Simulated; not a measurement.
# Notes on HfBr$_{4}$

```
Hf Br
1.0
     6.65058    0.02620   -0.05585
     0.03054    7.80208   -0.02162
    -2.17887   -0.02555    6.38097
Hf Br
2 8
Direct
  0.47047 0.34154 0.23894
  0.52151 0.69231 0.74853
  0.22860 0.58164 0.99200
  0.72565 0.62445 0.49864
  0.71849 0.42279 0.98407
  0.27075 0.38211 0.51594
  0.22485 0.13214 0.05180
  0.78087 0.11655 0.49994
  0.78092 0.84419 0.97865
  0.22894 0.85257 0.50568
```

Method: r2SCAN, no spin polarisation; PAW, plane waves to 500 eV, 3×3×3 (shifted by 0.5, 0, 0.5 steps) mesh, gaussian occupations (width 0.0143 eV), atoms fixed.

Forces: The largest is on Hf2: 4.91 eV/Å, components (-2.58, -3.55, -2.20). It makes 164° with the line to a nearest neighbour, Br9 at 2.24 Å, pointing away from it.
Stress: The pressure is 0.9 GPa (compression positive), so with the atoms held at these fractions the cell would first expand; the forces are large, so a full relaxation may end otherwise. The principal stresses -2.5, -0.5, 5.7 GPa differ, so its shape would change too.
Formation energy: -1.42 eV an atom against the elements' usual phases (free molecules for gases, crystals otherwise, with no correction for O₂ or N₂), so it is bound against them; other compounds may still compete. Relaxing would lower it.
Band edges: Within 0.7 eV of the edges, the states project mainly on Br p (96 %) below the gap and on Hf d (76 %) and Br p (19 %) above it.
Electronic structure: The gap on the k mesh is 3.05 eV; the mesh may miss the band edges, so the true gap of this level can be smaller.

Origin: a known structure type with other elements, at an estimated volume, so it need not be a known compound. Caveats: an odd or shifted mesh can miss the band edges, so this level's true gap may be smaller; atoms or cell far from equilibrium.

The run behind this (10 atoms in its input) needed 3.3 min of wall time on one thread (processor not recorded). The command was `dft run input.yaml --threads 1 --pin off --max-ram 2560MiB --backend cpu --events-out ev --progress --plain --runs-dir out`. The program was a development build.
